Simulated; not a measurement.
# RaF2 (CdI2 type): other levels of theory at one geometry

An exercise on one series of results from a longer session: the logs are not shown, and one member is left open.

Method: DFT at several levels, plane waves, PAW.

1 further run of the same task is left out (it didn't finish).

**The starting structure**

Symmetry: P-3m1, No. 164, trigonal system. Conventional cell: a = 4.355 Å, b = 4.355 Å, c = 5.842 Å, α = 90.00°, β = 90.00°, γ = 120.00°. Ra (site symmetry -3m) is surrounded by 6 F at 2.70 Å. F (site symmetry 3m) is surrounded by 3 Ra at 2.70 Å.

As a file:

```xyz
3
Lattice="4.3548 0.0000 0.0000 -2.1774 3.7713 0.0000 0.0000 0.0000 5.8419" Properties=species:S:1:pos:R:3 pbc="T T T"
Ra    0.0000    0.0000    0.0000
F     0.0000    2.5142    0.9871
F     2.1774    1.2571    4.8548
```

This cell comes from an earlier session at PBE: 31.981 Å³/atom at -0.01 GPa, on a 6×6×4 mesh, gap on the mesh 5.13 eV.

Levels to run: PBE+SOC; r²SCAN; PBEsol; LDA. Hardware: 2 threads of an x86-64 CPU, shared host.

Set-up of the first run:

Contents of input.yaml:

```yaml
crystal:
  lattice:
    - [4.354779849, 0.0, 0.0]
    - [-2.1773899245, 3.7713499771, 0.0]
    - [0.0, 0.0, 5.8419323354]
  atoms:
    - { symbol: Ra, position: [0.0, 0.0, 0.0] }
    - { symbol: F, position: [0.3333333333, 0.6666666667, 0.1689702478] }
    - { symbol: F, position: [0.6666666667, 0.3333333333, 0.8310297522] }
basis:
  ecutwfc: 600
  ecutrho_ratio: 5
kpoints:
  mp_grid: { grid: [6, 6, 4] }
hamiltonian:
  xc: pbe
scf:
  occupations: { method: gaussian, width: 0.05 }
output:
  forces: true
  stress: true
  eigenvalues: true
  populations: true
  dos: { projected: true, de: 0.02 }
magnetization:
  noncollinear: true
  spin_orbit: true
```

Steps of the session up to this table: PBE+SOC; r²SCAN; PBEsol; LDA.

One table of the session follows, with a row left open; its other results are not shown here.

| level | gap on the mesh (eV) | pressure (GPa) |
| --- | --- | --- |
| PBE | 5.13 | 0.0 |
| LDA | 5.04 | -2.9 |
| PBEsol | ? | ? |
| PBE+SOC | 4.95 | -0.1 |
| r²SCAN | 5.84 | -0.6 |

Q: Estimate the row for PBEsol from the others.

**Answer.** gap on the mesh (eV): 5.23; pressure (GPa): -1.5. In the column «gap on the mesh (eV)» it lies between PBE (5.13) and r²SCAN (5.84).

The pressure runs from -2.9 GPa (LDA) to 0.0 GPa (PBE); a negative pressure means that level wants a smaller cell, a positive one a larger cell. The gap is widest with r²SCAN (5.84 eV) and narrowest with PBE+SOC (4.95 eV). Total energies of different levels have different zeros and can't be compared.

Wall-clock times with 3 atoms in the input: LDA single point, 6.9 s; PBEsol single point, 7.5 s; r2SCAN single point, 15 s; PBE single point, 39 s; PBE single point with spin-orbit coupling, 47 s. They ran on 2 threads of Arm Neoverse N1. Launch command: `dft run input.yaml --threads 2 --pin off --max-ram 3072MiB --backend cpu --events-out ev --progress --plain --runs-dir out`. Each time covers all that its run computed. The machines were shared, so the times are rough. The program was a development build.
